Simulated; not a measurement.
The calculation used DFT PBE, scalar-relativistic, plane waves, PAW. Settings: cutoff 420 eV, Γ-centred meshes spaced at most about 0.3 Å⁻¹, and about 0.25 Å⁻¹ or finer for metals (2π included), Gaussian smearing. No spin polarisation.

Formation energies are uncorrected and refer to the elements' standard structures at the same level.

These are static total energies at zero pressure. The comparison covers the computed candidates alone. These runs have no spin–orbit coupling, which can matter for Sb.

A search for ZrSb₃ gave 5 distinct relaxed structures. Coordination counts Sb atoms around Zr (those within 1.25 times the shortest such distance or 1.15 times the sum of covalent radii; a plus sign parts nearer from farther groups). Cells relaxed within their symmetry can be saddle points.

**Question.** What is the best candidate for ZrSb₃?

**Answer.** The one with the anti-Na3As type, space group P6_3/mmc (No. 194), reached from: Na3As type (P6_3/mmc). It has a = 5.062 Å, c = 9.642 Å, 26.7 Å³/atom, no gap on the mesh. Zr is surrounded by 5 Sb at 2.92–3.08 Å and 6 Sb at 3.40 Å; Sb on a site of symmetry -6m2 is surrounded by 3 Zr at 2.92 Å and 6 Sb at 3.40 Å; Sb on a site of symmetry 3m has 1 Zr at 3.08 Å, 7 Sb at 3.21–3.49 Å and 3 Zr at 3.40 Å. Its energy over the elements is −0.17 eV/atom. Whether it is stable depends on the other phases of the system, which aren't compared here. An observed structure of this formula, if there is one, may be missing.

```cif
data_structure
_symmetry_space_group_name_H-M 'P6_3/mmc'
_symmetry_Int_Tables_number 194
_cell_length_a 5.0622
_cell_length_b 5.0622
_cell_length_c 9.6423
_cell_angle_alpha 90.000
_cell_angle_beta 90.000
_cell_angle_gamma 120.000
_cell_volume 213.99
loop_
_atom_site_label
_atom_site_type_symbol
_atom_site_symmetry_multiplicity
_atom_site_Wyckoff_symbol
_atom_site_fract_x
_atom_site_fract_y
_atom_site_fract_z
_atom_site_occupancy
Zr1 Zr 2 c 0.33333 0.66667 0.25000 1
Sb1 Sb 2 b 0.00000 0.00000 0.25000 1
Sb2 Sb 4 f 0.33333 0.66667 0.56918 1
```

**Question.** How much higher is the Pm-3m structure with 25.4 Å³/atom and coordination Zr 12 (reached from: Cu3Au (L1_2) type (Pm-3m))?

**Answer.** 216 meV/atom. It has the Cu3Au (L1_2) type. It has no gap on its mesh.

**Question.** How much higher is the Fm-3m structure with 25.3 Å³/atom and coordination Zr 8+6 (reached from: BiF3 (D0_3) type (Fm-3m))?

**Answer.** 254 meV/atom. It has the BiF3 (D0_3) type. It has no gap on its mesh.
